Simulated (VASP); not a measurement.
Write the native input for VASP 6.6.1 that does the following.

* Task: single point
* Functional: PBE
* Potentials or basis: VASP PAW PBE potentials, release 64 (P, Al)
* Cutoff: 520 eV
* k mesh: 6 × 6 × 6
* Occupations: fermi-dirac, width 0.0507 eV
* Spin: no spin polarisation
* Dipole correction: no
* Further INCAR settings: ALGO = Normal; EDIFF = 1e-07; NBANDS = 11

The structure of AlP lies in POSCAR:

```
AlP
1.0
    0.0000000000      2.5701130000      2.5701130000
    2.5701130000      0.0000000000      2.5701130000
    2.5701130000      2.5701130000      0.0000000000
P Al
1 1
Direct
    0.5000000000      0.5000000000      0.5000000000
    0.0000000000      0.0000000000      0.0000000000
```

The cell was built by a generator and needn't be a form met in nature.

The input as run:

INCAR

```
SYSTEM = AlP
ALGO     = Normal         ! electronic algorithm
EDIFF    = 1E-7           ! SCF threshold, eV
ENCUT    = 520            ! plane-wave cutoff, eV
GGA      = PE             ! functional
ISIF     = 2              ! what is computed and relaxed
ISMEAR   = -1             ! smearing method
LASPH    = .True.         ! aspherical terms in the spheres
LCHARG   = .True.         ! write CHGCAR
LELF     = .True.         ! ELF
LREAL    = .False.        ! projectors in reciprocal space
LVHAR    = .True.       
LWAVE    = .False.        ! write WAVECAR
NBANDS   = 11             ! bands
NELM     = 60             ! most SCF steps
PREC     = Accurate       ! precision mode
SIGMA    = 0.0507         ! smearing width, eV
```

KPOINTS

```
k-points
0
Gamma
  6 6 6
  0 0 0
```

Potentials or basis: VASP PAW PBE potentials, release 64 (P, Al).

The run is started by

```console
$ cat potpaw_PBE.64/P/POTCAR potpaw_PBE.64/Al/POTCAR > POTCAR
$ mpirun -np 1 vasp_std > vasp.out
```

It gave:

The pressure is -3.4 GPa. The band gap on the k mesh is none (metal or under the smearing width).

It used 5.4 s of CPU time on 1 thread of Intel(R) Xeon(R) Platinum 8559C (Emerald Rapids), with other jobs on the host, which was overloaded at the time.
